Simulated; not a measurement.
Theory: DFT PBE, scalar-relativistic, plane waves, PAW. Each cell gets a short relaxation within its symmetry: 420 eV, a coarse mesh through Γ, smearing of 0.15 eV, at most 16 steps to 0.08 eV/Å and 0.8 GPa. No spin polarisation. Energies are free energies per atom, good to about 0.1 eV/atom between metallic cells, end volumes are rough, and groups of ends are read at 0.1 Å.

Two trial cells of Sn₃Bi₂O₃, not yet relaxed:

A.

```
Sn Bi O
1.0
     4.41650    0.00000    0.00000
     0.00000    4.43777    0.00000
     0.00000    0.00000    8.68676
Sn Bi O
3 2 3
Direct
  0.50000 0.00000 0.50000
  0.00000 0.50000 0.00000
  0.00000 0.50000 0.50000
  0.00000 0.00000 0.75061
  0.00000 0.00000 0.24939
  0.50000 0.50000 0.74855
  0.50000 0.50000 0.25145
  0.50000 0.00000 0.00000
```

B.

```
Sn Bi O
1.0
     3.85000    0.00000    0.00000
     0.00000    3.85000    0.00000
     0.00000    0.00000   22.30000
Sn Bi O
6 4 6
Direct
  0.00000 0.50000 0.05200
  0.50000 0.00000 0.94800
  0.00000 0.50000 0.83500
  0.50000 0.00000 0.73100
  0.50000 0.00000 0.16500
  0.00000 0.50000 0.26900
  0.00000 0.50000 0.63000
  0.50000 0.00000 0.54500
  0.50000 0.00000 0.37000
  0.00000 0.50000 0.45500
  0.50000 0.50000 0.00000
  0.00000 0.00000 0.00000
  0.50000 0.50000 0.78300
  0.00000 0.00000 0.78300
  0.00000 0.00000 0.21700
  0.50000 0.50000 0.21700
```

**Question.** Compare their energies before and after the relaxation.

**Answer.** As given, B is lower by 1.18 eV/atom. Relaxed, B is lower by 0.64 eV/atom, so the order holds. A goes from Pmmm at 21.3 Å³/atom to Pmmm at 21.4 Å³/atom and gains 0.57 eV/atom. B goes from P4/nmm at 20.7 Å³/atom to P4/nmm at 21.8 Å³/atom and gains 0.03 eV/atom. The closest pair in A goes from Sn–O at 3.09 Å to Sn–O at 2.16 Å. The closest pair in B goes from Sn–O at 2.25 Å to Sn–O at 2.24 Å. At the end: counting O atoms around Bi and Sn (those within 1.25 times the shortest such distance or 1.15 times the sum of covalent radii, 1.27 where that leaves under three; the shortest distance is added where it exceeds 1.18 times the sum of covalent radii; a slash parts the counts of unlike sites), A has Sn 4/4 from 3.0 Å/4+4 from 3.2 Å, Bi 2 and B has Sn 4, Bi 4 from 4.2 Å/4+8 from 6.2 Å.

No dispersion correction is applied, so the spacing and binding between layers, chains or molecules are poorly described (P4/nmm), and this can change margins and order among such cells. These runs have no spin–orbit coupling, which can matter for Bi.

Timing: of two of the runs behind this (PBE cell relaxation; inputs of 8 to 16 atoms), the shorter took 41 s of wall time and the longer 62 s, on one thread of Arm Neoverse V2. Launch command: `dft run input.yaml --threads 1 --pin off --max-ram 2560MiB --backend cpu --events-out ev --progress --plain --runs-dir out`. The hosts were shared, and the program was a development build.
